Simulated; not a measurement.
Theory: DFT PBE, scalar-relativistic, plane waves, PAW. Cutoff 420 eV, Γ-centred meshes of about 0.25 Å⁻¹ or finer for metals and 0.3 Å⁻¹ for insulators (2π included), Gaussian smearing. No spin polarisation.

Relaxed structures of Zn2SbO4, with energies over the first row. Coordination counts O atoms around Sb and Zn (those within 1.25 times the shortest such distance or 1.15 times the sum of covalent radii, 1.27 where that leaves under three; a plus sign parts nearer from farther groups; a slash parts the counts of unlike sites).

```json
{"#": "1", "form": "Pbam", "sites": "Zn 4h; Sb 2a; O 4g, 4h", "V (Å³/atom)": "12.6", "coordination": "Zn 4, Sb 6", "ΔE (meV/atom)": "0"}
{"#": "2", "form": "Imma", "sites": "Zn 4e, 4c; Sb 4a; O 8i, 8h", "V (Å³/atom)": "12.7", "coordination": "Zn 4/6, Sb 6", "ΔE (meV/atom)": "4"}
{"#": "3", "form": "Pm", "sites": "Zn 1a, 1b; Sb 1b; O 1a, 1b, 1a, 1b", "V (Å³/atom)": "13.1", "coordination": "Zn 2+2/3+1, Sb 4", "ΔE (meV/atom)": "144"}
```

A further structure, relaxed alike:

```xyz
14
Lattice="0.0000 4.4267 4.4267 4.4267 0.0000 4.4267 4.4267 4.4267 0.0000" Properties=species:S:1:pos:R:3 pbc="T T T"
Zn    3.3200    3.3200    1.1067
Zn    1.1067    1.1067    1.1067
Zn    1.1067    3.3200    3.3200
Zn    3.3200    1.1067    3.3200
Sb    4.4267    4.4267    4.4267
Sb    6.6400    6.6400    6.6400
O     5.6072    3.2462    5.6072
O     3.2462    5.6072    5.6072
O     5.6072    5.6072    3.2462
O     3.2462    3.2462    3.2462
O     7.8206    5.4595    5.4595
O     5.4595    7.8206    5.4595
O     5.4595    5.4595    7.8206
O     7.8206    7.8206    7.8206
```

Q: Where does it fall in the ranking, and at what energy?

A: It falls between rows 2 and 3, 32 meV/atom above row 1, with space group Fd-3m (No. 227) and 12.4 Å³/atom; it is of the spinel type. Counting O atoms around Sb and Zn, this cell has Zn 6, Sb 4 and row 1 has Zn 4, Sb 6. Zn has 6 O at 2.14 Å; Sb has 4 O at 2.04 Å; O is surrounded by 1 Sb at 2.04 Å and 3 Zn at 2.14 Å.

The k mesh leaves some 4 meV/atom of noise in the energy of each metallic cell. Spin–orbit coupling, which can matter for Sb, is left out. In Pm an odd number of electrons in the primitive cell allows no gap without spin; a larger cell or a magnetic state could open one. With atoms moved at random, row 1 came back. Row 2, row 3 and the further cell had no clear such test and can be saddle points.

Cost: 4 of the runs behind this (PBE cell relaxation; inputs of 7 to 14 atoms) needed 88 s to 9.4 min of wall time each, on one thread of Intel Xeon Platinum 8488C (Sapphire Rapids). Launch command: `dft run input.yaml --threads 1 --pin off --max-ram 2560MiB --backend cpu --events-out ev --progress --plain --runs-dir out`. The hosts were shared with other jobs. The program was a development build.
